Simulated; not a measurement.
# Structure relaxation of Li₂C₃

The calculation used an electronic-structure code, DFT PBE, scalar-relativistic, plane waves, PAW. Cutoff 420 eV, Γ-centred k mesh, Gaussian smearing, no spin polarisation in the final step.

Li₂C₃ was placed on the A-type sesquioxide structure type (P-3m1, No. 164), with Li in place of La, C in place of O, at a guessed volume.

```xyz
5
Lattice="3.2418 0.0000 0.0000 -1.6209 2.8075 0.0000 0.0000 0.0000 5.0437" Properties=species:S:1:pos:R:3 pbc="T T T"
Li    0.0000    1.8716    1.2357
Li    1.6209    0.9358    3.8080
C     0.0000    0.0000    0.0000
C     0.0000    1.8716    3.2532
C     1.6209    0.9358    1.7905
```

Cell and atoms relax at zero pressure; the relaxation can't lower the symmetry of the start. After a coarse first stage the cell is made exact in the group found at 0.06 Å.

Formation energies are uncorrected and refer to the elements' standard structures at the same level.

Problem. What does it relax into?

Solution. It keeps P-3m1 (No. 164), but not the shape of the type it started on. Conventional cell: a = 2.537 Å, c = 7.365 Å. Around Li lie 3 C at 2.06 Å, 1 C at 2.25 Å, 6 Li at 2.54 Å and 3 C at 2.65 Å; C on Wyckoff site a (1 atom of the primitive cell) has 6 Li at 2.06 Å and 6 C at 2.54 Å; C on Wyckoff site d (2 atoms of the primitive cell) has 3 C at 1.47 Å.

```
Li C
1.0
     2.53723    0.00000    0.00000
    -1.26861    2.19730    0.00000
     0.00000    0.00000    7.36519
Li C
2 3
Direct
  0.33333 0.66667 0.19739
  0.66667 0.33333 0.80261
  0.00000 0.00000 0.00000
  0.33333 0.66667 0.50290
  0.66667 0.33333 0.49710
```

Problem. What are its volume, energy, density and gap?

Solution. The volume per atom is 8.21 Å³ and the density is 2.02 g/cm³. The energy over the elements is 0.60 eV/atom. The gap on the 18×18×6 mesh is 0 eV (a metal).

The final run used a 18×18×6 mesh on its 5-atom cell and 0.10 eV smearing. The k mesh leaves about 4 meV/atom of noise in metals. A later test with randomly moved atoms came back to it. The steps took of the order of 70 core-seconds in all.

Cost: 5 runs of about 3.2 core-minutes in all, on Arm Neoverse V2 (shared hosts).